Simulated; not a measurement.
Method: DFT PBE, scalar-relativistic, plane waves, PAW. Settings: cutoff 420 eV, Γ-centred meshes spaced at most about 0.3 Å⁻¹ (2π included), Gaussian smearing. No spin polarisation.

Temperature and zero-point effects are left out.

Compare these two cells of SnPb2O3, each relaxed at this level.

A.

```xyz
12
Lattice="3.9854 0.0000 0.0000 0.0000 3.9854 0.0000 0.0000 0.0000 16.3907" Properties=species:S:1:pos:R:3 pbc="T T T"
Sn    1.9927    0.0000   15.0199
Sn    0.0000    1.9927    1.3709
Pb    1.9927    0.0000    3.7089
Pb    1.9927    0.0000    9.4124
Pb    0.0000    1.9927    6.9783
Pb    0.0000    1.9927   12.6819
O     1.9927    1.9927   13.9045
O     1.9927    1.9927    2.4863
O     1.9927    1.9927    8.1954
O     0.0000    0.0000   13.9045
O     0.0000    0.0000    2.4863
O     0.0000    0.0000    8.1954
```

B.

```xyz
12
Lattice="3.9837 0.0000 0.0000 0.0000 3.9837 0.0000 0.0000 0.0000 16.1308" Properties=species:S:1:pos:R:3 pbc="T T T"
Sn    1.9918    1.9918    1.1960
Sn    1.9918    1.9918    6.4840
Pb    1.9918    1.9918   11.8966
Pb    0.0000    0.0000    4.1471
Pb    0.0000    0.0000    9.4604
Pb    0.0000    0.0000   14.9892
O     1.9918    0.0000    0.1187
O     1.9918    0.0000    5.4079
O     1.9918    0.0000   10.7138
O     0.0000    1.9918    0.1187
O     0.0000    1.9918    5.4079
O     0.0000    1.9918   10.7138
```

Question: Which arrangement of the elements on these sites is preferred, and by what margin?

Answer: B is lower, by 7 meV/atom. The two share one framework of sites and differ in which element sits where. A has space group P4/nmm (No. 129), 21.7 Å³/atom and a gap of 1.22 eV on its mesh; B has space group P4mm (No. 99), 21.3 Å³/atom and a gap of 1.26 eV. Counting O atoms around Pb and Sn (those within 1.25 times the shortest such distance or 1.15 times the sum of covalent radii), A and B both have Sn 4, Pb 4. In A, Sn has 4 O at 2.28 Å; around Pb on its first site lie 4 O at 2.34 Å; O on a site of symmetry 2mm has 2 Sn at 2.28 Å, 2 Pb at 2.34 Å and 4 O at 2.82 Å; 2 more sites not described. In B, Sn on its first site has 4 O at 2.26 Å; Pb on its first site has 4 O at 2.32 Å; around O on its first site lie 2 Sn at 2.26 Å, 2 Pb at 2.36 Å and 4 O at 2.82 Å; 6 more sites not described. Both come from invented guesses. Shaken at random and relaxed again, A came back.

No dispersion correction is applied, so the spacing and binding between layers, chains or molecules are poorly described (P4/nmm, P4mm), and this can change margins and order among such cells. These runs have no spin–orbit coupling, which can matter for Pb. Kohn–Sham gaps at this level usually fall short of measured ones. The missing spin–orbit coupling can work the other way here. Cells without such a test can be saddle points.
